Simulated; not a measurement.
ZnF₂ in the fluorite structure, relaxed with r2SCAN, was run in a PAW code under altered settings. All numbers are computed, without spin polarisation but where a row says otherwise.

```
CELL_PARAMETERS angstrom
0.00000 2.49265 2.49265
2.49265 0.00000 2.49265
2.49265 2.49265 0.00000
ATOMIC_POSITIONS crystal
Zn 0.00000 0.00000 0.00000
F 0.25000 0.25000 0.25000
F 0.75000 0.75000 0.75000
```

The base run's other keys:
```yaml
kpoints:
  mp_grid: { grid: [4, 4, 4] }
hamiltonian:
  xc: hse06
scf:
  occupations: { method: fixed }
  n_extra_bands: 4
```

It takes 12 iterations with 609 plane waves at 420 eV and 8 k points, and leaves a mean stress of +2.29 GPa. The gap over this mesh is 5.912 eV. It ran on 4 threads of Intel(R) Xeon(R) Platinum 8259CL CPU @ 2.50GHz (Skylake/Cascade Lake), on a shared host.

Outcomes, with energy and stress as changes against the base:
```tsv
setting	outcome	ΔF (meV/atom)	Δ mean stress (GPa)	gap on the mesh (eV)	iterations	wall time
PBE hybrid, exx coeff 0.2, omega 0.5 1/Å	converged	–	+1.4	4.827	13	6.5 s
PBE hybrid, exx coeff 0.3, omega 0.1 1/Å	converged	–	-1.0	6.854	15	6.8 s
PBE hybrid, exx coeff 0.1, omega 0.3 1/Å	converged	–	+2.9	4.376	11	6.2 s
PBE hybrid, exx coeff 0.5, omega 0.3 1/Å	converged	–	-4.0	7.805	18	7.6 s
scf.occupations: fermi_dirac 0.001	converged	0.0	0.0	5.912	12	6.5 s
basis.ecutwfc: 160	converged, warned	+25318	+7.8	4.347	13	3.7 s
```
A dash marks a value that wasn't obtained or can't be compared. Stress is positive in compression. The base took 6.5 s.

- PBE hybrid, exx coeff 0.2, omega 0.5 1/Å. That is 20 % exact exchange, screened with ω = 0.5 1/Å, against HSE06's 25 % screened at 0.208 1/Å. The mean stress moves by +1.4 GPa and the gap on the mesh by -1.085 eV (to 4.827). Totals of different functionals aren't comparable.
- PBE hybrid, exx coeff 0.1, omega 0.3 1/Å. That is 10 % exact exchange, screened with ω = 0.3 1/Å, against HSE06's 25 % screened at 0.208 1/Å. The mean stress moves by +2.9 GPa and the gap on the mesh by -1.536 eV (to 4.376). Totals of different functionals aren't comparable.
- PBE hybrid, exx coeff 0.5, omega 0.3 1/Å. That is 50 % exact exchange, screened with ω = 0.3 1/Å, against HSE06's 25 % screened at 0.208 1/Å. The mean stress moves by -4.0 GPa and the gap on the mesh by +1.893 eV (to 7.805). Totals of different functionals aren't comparable.
- basis.ecutwfc: 160. 137 plane waves in place of 609. The free energy moves by +25318 meV an atom, the mean stress by +7.8 GPa and the gap on the mesh by -1.566 eV (to 4.347). The basis is too small: these are errors of the cutoff. Warned: cutoff below recommended, metallic iterate.

Within 1 meV an atom, 0.1 GPa and 0.005 eV of the base stay: scf.occupations: fermi_dirac 0.001.

The program warns that its thresholds are loose for a hybrid's stress.

The meshes of the hybrids are coarse, so their gaps aren't converged to the digits shown.
